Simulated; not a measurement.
# ThMg2 (MgCu2 type): zero-pressure volume and bulk modulus with r²SCAN + D3(BJ)-ATM

Aim: take the cell of ThMg2 (MgCu2 type) to zero pressure with r²SCAN + D3(BJ)-ATM, then fit an equation of state.

Method: DFT r²SCAN + D3(BJ)-ATM, scalar-relativistic, plane waves, PAW.

1 further run of the same task is left out (it didn't finish).

**1. The system as given**

The structure is cubic, space group Fd-3m (No. 227). Conventional cell: a = 8.570 Å, b = 8.570 Å, c = 8.570 Å, α = 90.00°, β = 90.00°, γ = 90.00°. Th (site symmetry -43m) is surrounded by 12 Mg at 3.55 Å and 4 Th at 3.71 Å. Mg (site symmetry -3m) is surrounded by 6 Mg at 3.03 Å.

As a file:

```
CELL_PARAMETERS angstrom
0.00000 4.28500 4.28500
4.28500 0.00000 4.28500
4.28500 4.28500 0.00000
ATOMIC_POSITIONS crystal
Th 0.75000 0.75000 0.75000
Th 0.50000 0.50000 0.50000
Mg 0.12500 0.12500 0.12500
Mg 0.62500 0.12500 0.12500
Mg 0.12500 0.62500 0.12500
Mg 0.12500 0.12500 0.62500
```

An earlier run on this cell at PBE gave -0.22 GPa at 26.226 Å³/atom (6×6×6 mesh), a metal on this mesh.

**2. At the given cell**

The input, input.yaml:

```yaml
crystal:
  lattice:
    - [0.0, 4.2849972928, 4.2849972928]
    - [4.2849972928, 0.0, 4.2849972928]
    - [4.2849972928, 4.2849972928, 0.0]
  atoms:
    - { symbol: Th, position: [0.75, 0.75, 0.75] }
    - { symbol: Th, position: [0.5, 0.5, 0.5] }
    - { symbol: Mg, position: [0.125, 0.125, 0.125] }
    - { symbol: Mg, position: [0.625, 0.125, 0.125] }
    - { symbol: Mg, position: [0.125, 0.625, 0.125] }
    - { symbol: Mg, position: [0.125, 0.125, 0.625] }
basis:
  ecutwfc: 500
  ecutrho_ratio: 4
kpoints:
  mp_grid: { grid: [6, 6, 6] }
hamiltonian:
  xc: r2scan
  dispersion: d3bjatm
scf:
  occupations: { method: gaussian, width: 0.05 }
output:
  forces: true
  stress: true
  eigenvalues: true
```

Launch:

```sh
> dft run input.yaml --threads 8 --pin off --max-ram 12288MiB --backend cpu --events-out ev --progress --plain --runs-dir out
```

Further steps of the session: A step to a new volume; A step to a new volume; Volume × 0.98 of the new zero; Volume × 1.02 of the new zero; Volume × 1.04 of the new zero; Volume × 1.06 of the new zero.

**Question.** What will these runs give? Wanted: V0; B0; gap on the mesh; dispersion energy.

The runs gave:

```
         quantity           value
               V0  25.692 Å³/atom
               B0          54 GPa
  gap on the mesh    none (metal)
dispersion energy   -154 meV/atom
      time in all            14 s
```

In words: r²SCAN + D3(BJ)-ATM puts the minimum at 25.69 Å³/atom, -2.0 % from the cell given, which stood at -0.2 GPa under PBE, with a bulk modulus of 54 GPa. Spin–orbit coupling is left out, though the cell holds Th; in elements this heavy it can shift levels and gaps by tenths of an eV.

Run times: 8 of the runs behind this (inputs of 6 atoms) needed 0.84 to 2 s of wall time each (median 2 s), on 8 threads of Arm Neoverse V2. Of these: PBE single point, 0.84 s. The hosts were shared, and the program was a development build.
